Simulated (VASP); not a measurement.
# Ta8N7 (a cell with a defect) in VASP: relaxation of cell and atoms with PBE

Aim: the relaxation of cell and atoms of Ta8N7 (a cell with a defect) with PBE.

Everything below comes from runs of VASP 6.6.1. Logs are shortened: lines on timing, memory, paths and dates and some standing lists are left out, and cuts for length are marked.

**1. Starting point**

The cell holds a defect, 15 atoms: a = 6.223 Å, b = 6.223 Å, c = 6.223 Å, α = 60.00°, β = 60.00°, γ = 60.00°.

The cell was built by a generator and needn't be a form met in nature.

**2. Relaxation of cell and atoms, PBE**

File INCAR:

```
SYSTEM = Ta8N7
PREC = Accurate
ENCUT = 600
EDIFF = 1E-7
ISMEAR = 1
SIGMA = 0.2
LREAL = .FALSE.
LASPH = .TRUE.
NELM = 100
ALGO = Normal
ISIF = 3
LWAVE = .FALSE.
LCHARG = .FALSE.
GGA = PE
IBRION = 2
NSW = 60
EDIFFG = -0.02
KPAR = 8
```

File KPOINTS:

```
regular mesh
0
G
  8 8 8
  0 0 0
```

File POSCAR:

```
Ta8N7
1.0
    0.0000000000      4.4000000000      4.4000000000
    4.4000000000      0.0000000000      4.4000000000
    4.4000000000      4.4000000000      0.0000000000
Ta N
8 7
Direct
    0.0000000000      0.0000000000      0.0000000000
    0.0000000000      0.0000000000      0.5000000000
    0.0000000000      0.5000000000      0.0000000000
    1.0000000000      0.5000000000      0.5000000000
    0.5000000000      0.0000000000      0.0000000000
    0.5000000000      1.0000000000      0.5000000000
    0.5000000000      0.5000000000      0.0000000000
    0.5000000000      0.5000000000      0.5000000000
    0.2500000000      0.2500000000      0.7500000000
    0.2500000000      0.7500000000      0.2500000000
    0.2500000000      0.7500000000      0.7500000000
    0.7500000000      0.2500000000      0.2500000000
    0.7500000000      0.2500000000      0.7500000000
    0.7500000000      0.7500000000      0.2500000000
    0.7500000000      0.7500000000      0.7500000000
```

Potentials or basis: VASP PAW PBE potentials, release 64 (Ta_pv, N).

Launch:

```console
$ cat potpaw_PBE.64/Ta_pv/POTCAR potpaw_PBE.64/N/POTCAR > POTCAR
$ mpirun -np 8 vasp_std > vasp.out
```

OUTCAR:

```text
SYSTEM = Ta8N7
   PREC = Accurate
   ENCUT = 600
   EDIFF = 1E-7
   ISMEAR = 1
   LREAL = .FALSE.
   LASPH = .TRUE.
   NELM = 100
   ISIF = 3
   GGA = PE
   IBRION = 2
   NSW = 60
   EDIFFG = -0.02

 ion  position               nearest neighbor table
   1  0.000  0.000  0.000-   9 2.20  10 2.20  11 2.20  12 2.20  13 2.20  14 2.20   2 3.11   3 3.11
                             5 3.11   2 3.11   4 3.11   6 3.11   3 3.11   4 3.11   7 3.11   5 3.11
   2  0.000  0.000  0.500-  10 2.20  11 2.20  12 2.20  13 2.20  15 2.20   6 3.11   1 3.11   4 3.11
                             1 3.11   3 3.11   5 3.11   3 3.11   4 3.11   8 3.11   5 3.11   6 3.11
   3  0.000  0.500  0.000-   9 2.20  11 2.20  12 2.20  14 2.20  15 2.20   7 3.11   1 3.11   4 3.11
                             2 3.11   4 3.11   8 3.11   1 3.11   2 3.11   5 3.11   5 3.11   7 3.11
   4  0.000  0.500  0.500-   9 2.20  10 2.20  13 2.20  14 2.20  15 2.20   8 3.11   2 3.11   3 3.11
                             1 3.11   3 3.11   7 3.11   1 3.11   2 3.11   6 3.11   6 3.11   7 3.11
   5  0.500  0.000  0.000-   9 2.20  10 2.20  13 2.20  14 2.20  15 2.20   7 3.11   1 3.11   6 3.11
                             2 3.11   6 3.11   8 3.11   3 3.11   7 3.11   8 3.11   1 3.11   2 3.11
   6  0.500  0.000  0.500-   9 2.20  11 2.20  12 2.20  14 2.20  15 2.20   8 3.11   2 3.11   5 3.11
                             1 3.11   5 3.11   7 3.11   4 3.11   7 3.11   8 3.11   1 3.11   2 3.11
   7  0.500  0.500  0.000-  10 2.20  11 2.20  12 2.20  13 2.20  15 2.20   8 3.11   3 3.11   5 3.11
                             4 3.11   6 3.11   8 3.11   1 3.11   5 3.11   6 3.11   1 3.11   3 3.11
   8  0.500  0.500  0.500-   9 2.20  10 2.20  11 2.20  12 2.20  13 2.20  14 2.20   4 3.11   6 3.11
                             7 3.11   3 3.11   5 3.11   7 3.11   2 3.11   5 3.11   6 3.11   2 3.11
   9  0.250  0.250  0.750-   1 2.20   3 2.20   4 2.20   5 2.20   6 2.20   8 2.20
  10  0.250  0.750  0.250-   1 2.20   2 2.20   4 2.20   5 2.20   7 2.20   8 2.20
  11  0.250  0.750  0.750-   1 2.20   2 2.20   3 2.20   6 2.20   7 2.20   8 2.20
  12  0.750  0.250  0.250-   1 2.20   2 2.20   3 2.20   6 2.20   7 2.20   8 2.20
  13  0.750  0.250  0.750-   1 2.20   2 2.20   4 2.20   5 2.20   7 2.20   8 2.20
  14  0.750  0.750  0.250-   1 2.20   3 2.20   4 2.20   5 2.20   6 2.20   8 2.20
  15  0.750  0.750  0.750-   2 2.20   3 2.20   4 2.20   5 2.20   6 2.20   7 2.20

  LATTYP: Found a face centered cubic cell.
 ALAT       =     8.8000000000

  Lattice vectors:

 A1 = (   0.0000000000,   4.4000000000,   4.4000000000)
 A2 = (   4.4000000000,   0.0000000000,   4.4000000000)
 A3 = (   4.4000000000,   4.4000000000,   0.0000000000)

Analysis of symmetry for initial positions (statically):
=====================================================================
 Subroutine PRICEL returns:
 Original cell was already a primitive cell.

 Routine SETGRP: Setting up the symmetry group for a
 face centered cubic supercell.

 Subroutine GETGRP returns: Found 48 space group operations
 (whereof 24 operations were pure point group operations)
 out of a pool of 48 trial point group operations.

The static configuration has the point symmetry T_d .
 The point group associated with its full space group is O_h .

Analysis of symmetry for dynamics (positions and initial velocities):
=====================================================================
 Subroutine PRICEL returns:
 Original cell was already a primitive cell.

 Routine SETGRP: Setting up the symmetry group for a
 face centered cubic supercell.

 Subroutine GETGRP returns: Found 48 space group operations
 (whereof 24 operations were pure point group operations)
 out of a pool of 48 trial point group operations.

The dynamic configuration has the point symmetry T_d .
 The point group associated with its full space group is O_h .

 Subroutine INISYM returns: Found 48 space group operations
 (whereof 24 operations are pure point group operations),
 and found     1 'primitive' translations

----------------------------------------------------------------------------------------

                                     Primitive cell

  volume of cell :     170.3680

  direct lattice vectors                    reciprocal lattice vectors
     0.000000000  4.400000000  4.400000000    -0.113636364  0.113636364  0.113636364
     4.400000000  0.000000000  4.400000000     0.113636364 -0.113636364  0.113636364
     4.400000000  4.400000000  0.000000000     0.113636364  0.113636364 -0.113636364

  length of vectors
     6.222539674  6.222539674  6.222539674     0.196823955  0.196823955  0.196823955

  position of ions in fractional coordinates (direct lattice)
[... 84 lines left out ...]
  0.500000  0.250000  0.125000     48.000000
 -0.375000  0.250000  0.125000     24.000000
 [... further k-points ...]
   k-points           NKPTS =     29   k-points in BZ     NKDIM =     29   number of bands    NBANDS=     73
   number of dos      NEDOS =    301   number of ions     NIONS =     15
   total plane-waves  NPLWV = 125000
   dimension x,y,z NGX =    50 NGY =   50 NGZ =   50
   dimension x,y,z NGXF=   100 NGYF=  100 NGZF=  100
   ions per type =               8   7
   NGX,Y,Z   is equivalent  to a cutoff of  13.36, 13.36, 13.36 a.u.
   NGXF,Y,Z  is equivalent  to a cutoff of  26.72, 26.72, 26.72 a.u.
 SYSTEM =  Ta8N7
   PREC   = accura    normal or accurate (medium, high low for compatibility)
   ISTART =      0    job   : 0-new  1-cont  2-samecut
   ICHARG =      2    charge: 1-file 2-atom 10-const
   ISPIN  =      1    spin polarized calculation?
   LNONCOLLINEAR =      F non collinear calculations
   LSORBIT =      F    spin-orbit coupling
   LASPH  =      T    aspherical Exc in radial PAW
   ENCUT  =  600.0 eV  44.10 Ry    6.64 a.u.  12.43 12.43 12.43*2*pi/ulx,y,z
   NELM   =    100;   NELMIN=  2; NELMDL= -5     # of ELM steps
   EDIFF  = 0.1E-06   stopping-criterion for ELM
   LREAL  =      F    real-space projection
   EDIFFG = -.2E-01   stopping-criterion for IOM
   NSW    =     60    number of steps for IOM
   IBRION =      2    ionic relax: 0-MD 1-quasi-New 2-CG
   NFREE  =      1    steps in history (QN), initial steepest desc. (CG)
   ISIF   =      3    stress and relaxation
   ISYM   =      2    0-nonsym 1-usesym 2-fastsym
   POTIM  = 0.5000    time-step for ionic-motion
   TEBEG  =    0.0;   TEEND  =   0.0 temperature during run
   PSTRESS=    0.0 pullay stress
   NELECT =     123.0000    total number of electrons
   NUPDOWN=      -1.0000    fix difference up-down
   EMIN   =  10.00;   EMAX   =-10.00  energy-range for DOS
   EFERMI =   0.00;   METHOD = LEGACY
   ISMEAR =     1;   SIGMA  =   0.20  broadening in eV -4-tet -1-fermi 0-gaus
   EFERMI_NEDOS =   21; number of points for ismear=-14 and -15
   IALGO  =     38    algorithm
   IMIX   =      4    mixing-type and parameters
     AMIX     =   0.40;   BMIX     =  1.00
     AMIX_MAG =   1.60;   BMIX_MAG =  1.00
  volume/ion in A,a.u.               =      11.36        76.65
  Fermi-wavevector in a.u.,A,eV,Ry     =   1.468635  2.775318 29.346251  2.156889
  Thomas-Fermi vector in A             =   2.584109
   LORBIT       =      0    0 simple, 1 ext, 2 COOP (PROOUT), +10 PAW based schemes
   GGA     = PE    functional components
   LHFCALC =     F    Hartree Fock is set to
   AEXX    =    0.0000 exact exchange contribution
   IVDW    =     0    specifies the selected vdW correction
   LEPSILON=     F    determine dielectric tensor
   LRPA    =     F    only Hartree local field effects (RPA)
 conjugate gradient relaxation of ions
 non-spin polarized calculation
 Methfessel and Paxton  Order N= 1 SIGMA  =   0.20
  energy-cutoff  :      600.00
  volume of cell :      170.37
 maximum number of plane-waves:      5769
 NGX is ok and might be reduce to    50
   NGX = 25   NGY = 25   NGZ = 25

--------------------------------------- Ionic step        1  -------------------------------------------

 number of electron     123.0000006 magnetization

 Free energy of the ion-electron system (eV)
  ---------------------------------------------------
  ext. energy  EPLUGINS =         0.00000000
  ---------------------------------------------------
  free energy    TOTEN  =      -165.62621774 eV

  energy without entropy =     -165.62652887  energy(sigma->0) =     -165.62632145

------------------------ aborting loop because EDIFF is reached ----------------------------------------

  FORCE on cell =-STRESS in cart. coord.  units (eV):
  Direction    XX          YY          ZZ          XY          YZ          ZX
  --------------------------------------------------------------------------------------
  -------------------------------------------------------------------------------------
  Total        0.2417833      0.2417833      0.2417833      0.0000000      0.0000000      0.0000000
  in kB        2.2737822      2.2737822      2.2737822      0.0000000      0.0000000      0.0000000
  external PRESSURE =       2.2737822 kB  Pullay stress =       0.0000000 kB
[... 128 lines left out ...]
  FREE ENERGIE OF THE ION-ELECTRON SYSTEM (eV)
  ---------------------------------------------------
  free  energy   TOTEN  =      -166.2267720070 eV

  energy  without entropy=     -166.2245659394  energy(sigma->0) =     -166.22603665

[... ionic steps 4 to 7 ...]

--------------------------------------- Ionic step        8  -------------------------------------------

 number of electron     122.9999995 magnetization

------------------------ aborting loop because EDIFF is reached ----------------------------------------
[... 93 lines left out ...]
--------------------------------------- Ionic step       10  -------------------------------------------

 number of electron     122.9999994 magnetization

 Free energy of the ion-electron system (eV)
  ---------------------------------------------------
  ext. energy  EPLUGINS =         0.00000000
  ---------------------------------------------------
  free energy    TOTEN  =      -166.30001476 eV

  energy without entropy =     -166.29786485  energy(sigma->0) =     -166.29929812

 E-fermi :   8.5963     XC(G=0): -13.2151

 val. band max:        8.5778341665   @ k =   0.5000   0.0000   0.0000
 cond. band min:       8.5972749035   @ k =   0.1250   0.0000   0.0000
 fundamental gap:      0.0194407370
 Fermi energy:         8.5963084189

 k-point     1 :       0.0000    0.0000    0.0000
  band No.  band energies     occupation
      1     -27.7956      2.00000
      2     -27.7956      2.00000
      3     -27.7956      2.00000
      4     -27.6783      2.00000
      5     -27.6783      2.00000
      6     -27.6783      2.00000
[... 1813 lines left out ...]
     72      11.0309     -0.00000
     73      11.3617     -0.00000

 [... further k-points ...]

------------------------ aborting loop because EDIFF is reached ----------------------------------------

  FORCE on cell =-STRESS in cart. coord.  units (eV):
  Direction    XX          YY          ZZ          XY          YZ          ZX
  --------------------------------------------------------------------------------------
  -------------------------------------------------------------------------------------
  Total        0.0188402      0.0188402      0.0188402      0.0000000      0.0000000     -0.0000000
  in kB        0.1770038      0.1770038      0.1770038      0.0000000      0.0000000     -0.0000000
  external PRESSURE =       0.1770038 kB  Pullay stress =       0.0000000 kB
[... 30 lines left out ...]
  FREE ENERGIE OF THE ION-ELECTRON SYSTEM (eV)
  ---------------------------------------------------
  free  energy   TOTEN  =      -166.3000147598 eV

  energy  without entropy=     -166.2978648491  energy(sigma->0) =     -166.29929812

 reached required accuracy - stopping structural energy minimisation
```

It took 12 min on 8 MPI ranks of Intel Xeon Platinum 8488C (Sapphire Rapids), shared host; peak memory 0.59 GiB.

What came out:

| Item | Value |
| --- | --- |
| Free energy | -166.3000 eV |
| Relaxed volume | 11.37 Å³/atom |
| Relaxed cell | a = 6.225 Å, b = 6.225 Å, c = 6.225 Å, α = 60.00°, β = 60.00°, γ = 60.00° |
| Space group after relaxing (to 0.05 Å) | Fm-3m (No. 225) |
| Energy gained by relaxing | 44.9 meV/atom |
| Ionic steps | 10 |
| Pressure after relaxing | 0.0 GPa |
| Band gap on the k mesh | none (metal or under the smearing width) |

Forces on the atoms (eV/Å):
```
Ta   0.000  0.000  0.000
Ta   0.000  0.000 -0.002
Ta   0.000 -0.002  0.000
Ta   0.002  0.000  0.000
Ta  -0.002  0.000  0.000
Ta   0.000  0.002  0.000
Ta   0.000  0.000  0.002
Ta   0.000  0.000  0.000
N    0.000  0.000  0.000
N    0.000  0.000  0.000
N    0.000  0.000  0.000
N    0.000  0.000  0.000
N    0.000  0.000  0.000
N    0.000  0.000  0.000
N    0.000  0.000  0.000
```

Step by step:
```csv
step,energy change (eV),largest force (eV/Å),pressure (GPa),volume (Å³)
1,0.0000,1.3195,0.23,170.37
2,-0.4147,0.8634,-1.37,170.77
3,-0.6006,0.7362,-0.64,171.50
4,-0.6495,0.3371,-1.58,171.16
5,-0.6698,0.0791,-1.40,171.26
6,-0.6707,0.0055,-1.35,171.29
7,-0.6416,0.1538,4.41,168.33
8,-0.6736,0.0301,-0.04,170.59
9,-0.6736,0.0308,-0.02,170.58
10,-0.6738,0.0024,0.02,170.53
```

Final structure:
```
CELL_PARAMETERS angstrom
0.00000 4.40144 4.40144
4.40144 0.00000 4.40144
4.40144 4.40144 0.00000
ATOMIC_POSITIONS crystal
Ta 0.00000 0.00000 0.00000
Ta 0.01660 0.01660 0.48340
Ta 0.01660 0.48340 0.01660
Ta 0.01660 0.48340 0.48340
Ta 0.48340 0.01660 0.01660
Ta 0.48340 0.01660 0.48340
Ta 0.48340 0.48340 0.01660
Ta 0.50000 0.50000 0.50000
N 0.25000 0.25000 0.75000
N 0.25000 0.75000 0.25000
N 0.25000 0.75000 0.75000
N 0.75000 0.25000 0.25000
N 0.75000 0.25000 0.75000
N 0.75000 0.75000 0.25000
N 0.75000 0.75000 0.75000
```
